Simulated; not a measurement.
Trial structure of CoW₅, not yet relaxed:

```xyz
6
Lattice="2.8392 0.0000 0.0000 0.0000 2.8392 0.0000 0.0000 0.0000 12.0458" Properties=species:S:1:pos:R:3 pbc="T T T"
Co    0.0000    0.0000    6.0229
W     0.0000    0.0000   10.0382
W     1.4196    1.4196    0.0000
W     0.0000    0.0000    2.0076
W     1.4196    1.4196    4.0153
W     1.4196    1.4196    8.0306
```

Method: DFT PBE, scalar-relativistic, plane waves, PAW. Plane waves to 420 eV, a k mesh through Γ of 6×6×2 on the computed 6-atom cell and Gaussian smearing (0.10 eV); collinear spin from starting moments 3.0 0.0 0.0 0.0 0.0 0.0 μB.

The zero of energy is the elements' standard structures at the same level; no fitted shifts are applied.

Question: What does a single point on this coarse mesh give?

Answer: The pressure is -8.5 GPa (the mean over three directions, positive in compression), the largest force is 2.23 eV/Å, and the energy is +0.50 eV/atom against the elements. The shortest distance is 2.84 Å.

Question: Is it a good guess?

Answer: A rough one: relaxing gains about 0.26 eV/atom (the start's value is from the coarse mesh, so the gain is rough) in 13 ionic steps and ends at +0.24 eV/atom on the finer mesh. The symmetry stays P4/mmm (No. 123). The volume per atom shrinks by 5.1 %, from 16.2 to 15.4 Å³. The shortest distance goes from 2.84 Å (Co–W, Co–Co and W–W) to 2.63 Å (Co–W). The ratio c/a of the conventional cell changes by a factor of 1.12. Conventional cell: a = 2.684 Å, c = 12.802 Å. Co is surrounded by 8 W at 2.63 Å and 4 Co at 2.68 Å; W on a site of symmetry 4mm has 4 W at 2.68 Å and 8 W at 2.97–2.99 Å; W on a site of symmetry 4/mmm is surrounded by 4 W at 2.68 Å and 8 W at 2.99 Å; 1 more site not described.

The last run used a 14×14×4 mesh (in the run's order of axes) for its 6-atom cell and Gaussian smearing of 0.10 eV. These runs have no spin–orbit coupling, which can matter for W. Trial moments died out on the coarse mesh, so the last step has no spin; another magnetic start might hold. The relaxation can't lower the symmetry of the start, and the grade says only how near the guess is to its own end. Symmetry constrained the relaxation, so the result can be a saddle point. Another cell of CoW5 relaxed alike but with spin, in P4/mmm, lies 106 meV/atom lower, so this cell isn't the stable form at this level.

Wall-clock times with 6 atoms in the input, where recorded: PBE single point, 64 s; PBE cell relaxation (3 runs), 5.7 to 13 min each. They ran on one thread of Intel Xeon at 2.5 GHz (Skylake/Cascade Lake). Launch command: `dft run input.yaml --threads 1 --pin off --max-ram 2560MiB --backend cpu --events-out ev --progress --plain --runs-dir out`. Each time covers all that its run computed. The hosts were shared, and the program was a development build.
